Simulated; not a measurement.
Method: DFT PBE, scalar-relativistic, plane waves, PAW. All cells share a 420 eV cutoff and Γ-centred k meshes spaced at most about 0.3 Å⁻¹ (about 0.25 or finer for metals, 2π included). No spin polarisation.

All energies are static (0 K, no zero-point motion).

Two forms of InGaPdSe2 were relaxed alike.

A. Space group I-4m2 (No. 119), tetragonal, a = 3.853 Å, c = 14.846 Å. Around In lie 8 Se at 3.29 Å; around Ga lie 4 Se at 2.69 Å and 4 Pd at 2.72 Å; Pd has 4 Se at 2.69 Å and 4 Ga at 2.72 Å; Se has 2 Ga at 2.69 Å, 2 Pd at 2.69 Å and 4 In at 3.29 Å.

B. Space group I-4m2 (No. 119), tetragonal, a = 3.989 Å, c = 14.398 Å. Around In lie 4 Se at 2.79 Å and 4 Pd at 2.82 Å; Ga is surrounded by 8 Se at 3.27 Å; Pd is surrounded by 4 Se at 2.79 Å and 4 In at 2.82 Å; Se has 2 In at 2.79 Å, 2 Pd at 2.79 Å, 4 Ga at 3.27 Å and 1 Se at 3.31 Å.

Task: Which placement of the atoms is lower in energy, and by how much?

Result: A is lower, by 58 meV/atom. The two share one framework of sites and differ in which element sits where. A has space group I-4m2 (No. 119), 22.0 Å³/atom and no gap on its mesh; B has space group I-4m2 (No. 119), 22.9 Å³/atom and no gap. Counting Se atoms around Ga, In and Pd (those within 1.25 times the shortest such distance or 1.15 times the sum of covalent radii; the shortest distance is added where it is long for a bond), A has In 8 from 3.3 Å, Ga 4, Pd 4 and B has In 4, Ga 8 from 3.3 Å, Pd 4. The denser one is the lower, and pressure would at first widen the difference. Both come from invented guesses.
